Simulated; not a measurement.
**CuF: a single-point run**

Wanted: a converged single-point run for CuF, and a check of what comes out. The structure is shown as the input types it. The cell is built on a prototype (zincblende) and needn't be the phase found in nature.

Computed with an electronic-structure code (density functional or hybrid calculation with the settings of its input, plane waves (as first typed), unless a step's input says otherwise).

### Step 1. The system as given

Symmetry: F-43m, No. 216, cubic system. Conventional cell: a = 4.780 Å, b = 4.780 Å, c = 4.780 Å, α = 90.00°, β = 90.00°, γ = 90.00°. Around Cu (site symmetry -43m) lie 4 F at 2.07 Å. F (site symmetry -43m) is surrounded by 4 Cu at 2.07 Å.

As a file:

```cif
data_structure
_symmetry_space_group_name_H-M 'F-43m'
_symmetry_Int_Tables_number 216
_cell_length_a 4.7798
_cell_length_b 4.7798
_cell_length_c 4.7798
_cell_angle_alpha 90.000
_cell_angle_beta 90.000
_cell_angle_gamma 90.000
_cell_volume 109.20
loop_
_atom_site_label
_atom_site_type_symbol
_atom_site_symmetry_multiplicity
_atom_site_Wyckoff_symbol
_atom_site_fract_x
_atom_site_fract_y
_atom_site_fract_z
_atom_site_occupancy
Cu1 Cu 4 a 0.00000 0.00000 0.00000 1
F1 F 4 d 0.25000 0.25000 0.75000 1
```

### Step 2. The run

input.yaml

```yaml
crystal:
  lattice:
    - [0.0, 2.3899233667, 2.3899233667]
    - [2.3899233667, 0.0, 2.3899233667]
    - [2.3899233667, 2.3899233667, 0.0]
  atoms:
    - { symbol: Cu, position: [0.0, 0.0, 0.0] }
    - { symbol: F, position: [0.25, 0.25, 0.25] }
kpoints:
  mp_grid: { grid: [6, 6, 6] }
hamiltonian:
  xc: pbesol
scf:
  occupations: { method: fermi_dirac, width: 0.02 }
  n_extra_bands: 4
  max_iter: 68
output:
  forces: true
  stress: true
  eigenvalues: true
basis:
  ecutrho_ratio: 2
```

The run is started by

```bash
$ dft run input.yaml --threads 4 --pin off --max-ram 3686MiB --backend cpu --events-out ev --progress --plain --runs-dir out
```

What happens when this is run?

The program finished normally, with warnings (cutoff below recommended). Its log warns: «basis.ecutrho_ratio = 2 (ecutrho = 840 eV) is below the records' recommended 1680 eV»

In the input, basis.ecutrho_ratio is 2. The density cutoff must be at least four times the energy cutoff of the waves.

The test: delete basis.ecutrho_ratio (the default then holds).

Of two timed runs behind this (inputs of 2 atoms), the shorter took 1.5 s of wall time and the longer 1.8 s, on 4 threads (processor not recorded). Of these: PBEsol single point, 1.8 s. The program was a development build.
